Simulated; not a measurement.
# InN: the cost of one run

Computed with an electronic-structure code (DFT r2SCAN, scalar-relativistic, plane waves, PAW, unless a step's input says otherwise).

### Step 1. Starting point

The structure is cubic, space group F-43m (No. 216). Conventional cell: a = 5.005 Å, b = 5.005 Å, c = 5.005 Å, α = 90.00°, β = 90.00°, γ = 90.00°. In (site symmetry -43m) has 4 N at 2.17 Å as nearest neighbours. N (site symmetry -43m) has 4 In at 2.17 Å as nearest neighbours.

As a file:

```cif
data_structure
_symmetry_space_group_name_H-M 'P 1'
_symmetry_Int_Tables_number 1
_cell_length_a 3.5393
_cell_length_b 3.5393
_cell_length_c 3.5393
_cell_angle_alpha 60.000
_cell_angle_beta 60.000
_cell_angle_gamma 60.000
_cell_volume 31.35
loop_
_atom_site_label
_atom_site_type_symbol
_atom_site_fract_x
_atom_site_fract_y
_atom_site_fract_z
_atom_site_occupancy
In1 In 0.00000 0.00000 0.00000 1
N1 N 0.25000 0.25000 0.25000 1
```

The structure comes from the Materials Project (structure only).

### Step 2. A distortion that keeps the symmetry

Against the listed cell: strain xx, yy, zz, yz, xz, xy = +3.8, +3.8, +3.8, +0.0, +0.0, +0.0 %.

The input, input.yaml:

```yaml
crystal:
  lattice:
    - [0.0, 2.5970724002, 2.5970724002]
    - [2.5970724002, 0.0, 2.5970724002]
    - [2.5970724002, 2.5970724002, 0.0]
  atoms:
    - { symbol: In, position: [0.0, 0.0, 0.0] }
    - { symbol: "N", position: [0.25, 0.25, 0.25] }
basis:
  ecutwfc: 500
kpoints:
  mp_grid: { grid: [14, 14, 14] }
hamiltonian:
  xc: r2scan
scf:
  occupations: { method: gaussian, width: 0.1 }
output:
  forces: true
  stress: true
  eigenvalues: true
```

Run with:

```
> dft run input.yaml --threads 1 --pin off --max-ram 3584MiB --backend cpu --events-out ev --progress --plain --runs-dir out
```

What time and memory should one allow on 1 thread of Arm Neoverse V2, shared host?

About 9.9 s, with a peak of 0.43 GiB.
